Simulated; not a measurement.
Level of theory: DFT PBE, scalar-relativistic, plane waves, PAW. All cells share a 420 eV cutoff and Γ-centred k meshes spaced about 0.3 Å⁻¹ or finer (0.25 for metals, 2π included). No spin polarisation.

Relaxed structures of TaAl₂F, with energies over the first row. Coordination counts Al or Ta atoms around F (for each partner element, those within 1.25 times its shortest distance or 1.15 times the sum of covalent radii, where it is the nearest in units of that sum or under 1.3).

```tsv
#	form	sites	V (Å³/atom)	coordination	ΔE (meV/atom)
1	R-3m	Ta 3a; Al 6c; F 3b	15.8	F 2	0
2	P-3m1	Ta 2c; Al 2d, 2d; F 2d	15.9	F 3	8
```

A further structure, relaxed alike:

```xyz
8
Lattice="3.5972 -4.3240 0.0000 3.5972 4.3240 0.0000 0.0000 0.0000 4.3974" Properties=species:S:1:pos:R:3 pbc="T T T"
Ta    3.5972   -3.4944    1.0993
Ta    3.5972    3.4944    3.2980
Al    5.4840   -1.3202    1.0993
Al    1.7104    1.3202    3.2980
Al    5.4840    1.3202    3.2980
Al    1.7104   -1.3202    1.0993
F     3.5972   -0.9592    1.0993
F     3.5972    0.9592    3.2980
```

Problem. Place it among the others.

Solution. It is the highest, 114 meV/atom above row 1, with space group Cmcm (No. 63) and 17.1 Å³/atom. Counting Al or Ta atoms around F, this cell has F 3 and row 1 has F 2. Around Ta lie 1 F at 2.54 Å, 8 Al at 2.75–2.88 Å and 2 Ta at 2.75 Å; around Al lie 1 F at 1.92 Å, 4 Ta at 2.75–2.88 Å and 2 Al at 2.77 Å; F is surrounded by 2 Al at 1.92 Å and 1 Ta at 2.54 Å.

For metals, differences of a few meV/atom aren't resolved. Spin–orbit coupling, which can matter for Ta, is left out. Trial moments fell under 0.15 μB along the way in R-3m, P-3m1 and Cmcm; another start might hold them. With atoms moved at random, row 1 came back. Row 2 and the further cell had no clear such test and can be saddle points.

Wall time of the runs, where recorded: PBE single point (6 runs, 4 to 8 atoms), 9.8 to 21 s each on one thread; PBE cell relaxation (3 runs, 4 to 8 atoms), 54 to 84 s each on one thread; PBE phonon run, 5.8 min on 3 threads. They ran on Intel Xeon Platinum 8259CL (Skylake/Cascade Lake). Launch command of the longest: `dft run input.yaml --threads 3 --pin off --max-ram 7680MiB --backend cpu --events-out ev --progress --plain --runs-dir out`. The times give a sense of scale, and aren't a controlled comparison. The hosts were shared with other jobs. The program was a development build.
